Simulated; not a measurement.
Level of theory: DFT PBE, scalar-relativistic, plane waves, PAW. All cells share a 420 eV cutoff and Γ-centred k meshes spaced at most about 0.3 Å⁻¹ (about 0.25 or finer for metals, 2π included). No spin polarisation in the final relaxations.

These are static total energies at zero pressure. All come from trial cells, and lower structures may exist.

**Question.** Which of these relaxed structures of SrHfO is the lowest in energy?
A.

Space group P4/mmm (No. 123). a = 3.176 Å, b = 3.176 Å, c = 5.835 Å, α = 90.00°, β = 90.00°, γ = 90.00°
| atom | site | symmetry | x | y | z |
| --- | --- | --- | --- | --- | --- |
| Sr | 1d | 4/mmm | 0.5000 | 0.5000 | 0.5000 |
| Hf | 1a | 4/mmm | 0.0000 | 0.0000 | 0.0000 |
| O | 1c | 4/mmm | 0.5000 | 0.5000 | 0.0000 |

B.

Space group P6_3/mmc (No. 194). a = 3.632 Å, b = 3.632 Å, c = 13.059 Å, α = 90.00°, β = 90.00°, γ = 120.00°
| atom | site | symmetry | x | y | z |
| --- | --- | --- | --- | --- | --- |
| Sr | 2a | -3m. | 0.0000 | 0.0000 | 0.0000 |
| Hf | 2d | -6m2 | 0.6667 | 0.3333 | 0.2500 |
| O | 2c | -6m2 | 0.6667 | 0.3333 | 0.7500 |

C.

Space group P4/nmm:1 (No. 129). a = 4.693 Å, b = 4.693 Å, c = 6.332 Å, α = 90.00°, β = 90.00°, γ = 90.00°
| atom | site | symmetry | x | y | z |
| --- | --- | --- | --- | --- | --- |
| Sr | 2a | -4m2 | 0.0000 | 0.0000 | 0.0000 |
| Hf | 2c | 4mm | 0.5000 | 0.0000 | 0.4429 |
| O | 2c | 4mm | 0.5000 | 0.0000 | 0.1349 |

D.

Space group P4/mmm (No. 123). a = 3.827 Å, b = 3.827 Å, c = 4.227 Å, α = 90.00°, β = 90.00°, γ = 90.00°
```csv
atom,site,symmetry,x,y,z
Sr,1c,4/mmm,0.5000,0.5000,0.0000
Hf,1b,4/mmm,0.0000,0.0000,0.5000
O,1a,4/mmm,0.0000,0.0000,0.0000
```

**Answer.** D. It has space group P4/mmm (No. 123); the next, C, with space group P4/nmm (No. 129), lies 59 meV/atom higher. Counting O atoms around Hf and Sr (those within 1.25 times the shortest such distance or 1.15 times the sum of covalent radii), the lowest has Sr 4, Hf 2 and the next has Sr 4, Hf 1.

These runs have no spin–orbit coupling, which can matter for Hf. Cells relaxed within their symmetry can be saddle points. Some types were kept out of the candidates beforehand, so the set may lack a known form.

Timing: 4 of the runs behind this (PBE cell relaxation; inputs of 3 to 6 atoms) took 61 s to 3 min of wall time each, on one thread of Intel Xeon at 2.7 GHz. Launch command: `dft run input.yaml --threads 1 --pin off --max-ram 2560MiB --backend cpu --events-out ev --progress --plain --runs-dir out`. The hosts were shared, and the program was a development build.
